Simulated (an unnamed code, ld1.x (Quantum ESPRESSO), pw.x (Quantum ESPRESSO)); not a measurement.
# O: does the PAW potential hold in the solid?

```json
{"Element": "oxygen (O)", "Generator": "ld1.x (Quantum ESPRESSO) 7.5", "Type": "PAW", "Functional": "PBEsol", "Relativity": "scalar-relativistic", "Frozen core": "[He]", "Valence charge": "6", "Reference configuration": "2s2 2p4", "Partial waves": "2s (bound): rcut 0.65, rcutus 0.70 bohr; 2s channel at -0.65 Ry: rcut 0.65, rcutus 0.70 bohr; 2p (bound): rcut 1.15, rcutus 1.45 bohr; 2p channel at 3.65 Ry: rcut 1.15, rcutus 1.45 bohr; 3d channel at 0.5 Ry: rc 1.55 bohr", "Local potential": "the d channel", "Core correction": "a·sin(br)/r model core inside 0.70 bohr", "Augmentation charge": "BESSEL, radius 0.70 bohr"}
```

Atomic tests: cutoffs needed: 70 Ry and 90 Ry (the cutoffs (Ry, on a coarse ladder) from which the occupation-weighted sum of valence levels, in a spherical-Bessel basis at the reference potential, stays within 10 and 1 mRy of its value at 400 Ry); ghost test: no extra level below or beside the all-electron valence levels (s, p, d, f tested) (spherical-Bessel basis up to 400 Ry, 20 bohr box); largest excitation error: +20 meV (all-electron minus pseudo) for 2s2 2p1, out of 7 test configurations.

Crystal test: bcc O in pw.x 7.5, no spin, 18³ k-points, Fermi–Dirac smearing 0.01 Ry, cutoffs 110/880 Ry. The reference is all-electron LAPW (unnamed code) with the same functional, mesh and smearing; V0 and B0 come from Birch–Murnaghan fits to the pressures at five volumes. Errors are pseudo minus all-electron; Δ is the rms difference of the E(V) curves that follow from these fits, minima aligned, over ±6 % about the mean V0. Mesh and smearing are coarse, so the numbers serve the comparison and aren't converged zero-temperature values; the lattice is a test structure that the element need not adopt. Spin polarisation is left out.

All-electron: a0 = 2.448 Å (V0 = 7.33 Å³/atom), B0 = 180.6 GPa.

Problem. How far does the potential miss the all-electron equation of state?

Solution. mean pressure error (GPa): -0.75; a0 (Å): 2.445; a0 error (%): -0.13; B0 error (%): +0.8; Δ (meV/atom): 1.2.

| V (Å³/atom) | P all-electron (GPa) | P pseudo (GPa) |
| --- | --- | --- |
| 6.902 | 12.61 | 11.77 |
| 7.083 | 6.79 | 5.99 |
| 7.265 | 1.73 | 0.99 |
| 7.447 | -2.67 | -3.35 |
| 7.628 | -6.50 | -7.15 |

Problem. At the middle volume, how do free energy and pressure move when the wave cutoff is lowered (ecutrho held at 880 Ry)?

Solution.

| cutoff (Ry) | shift of F (meV/atom) | shift of P (GPa) |
| --- | --- | --- |
| 50 | +559.1 | -34.49 |
| 66 | +111.9 | -12.25 |
| 88 | +5.0 | -1.08 |

The run at the middle volume (195 k-points, 6 iterations) took about 22 s on one core of a shared host (Neoverse-V2, 96 threads, 742 GiB, load 70).
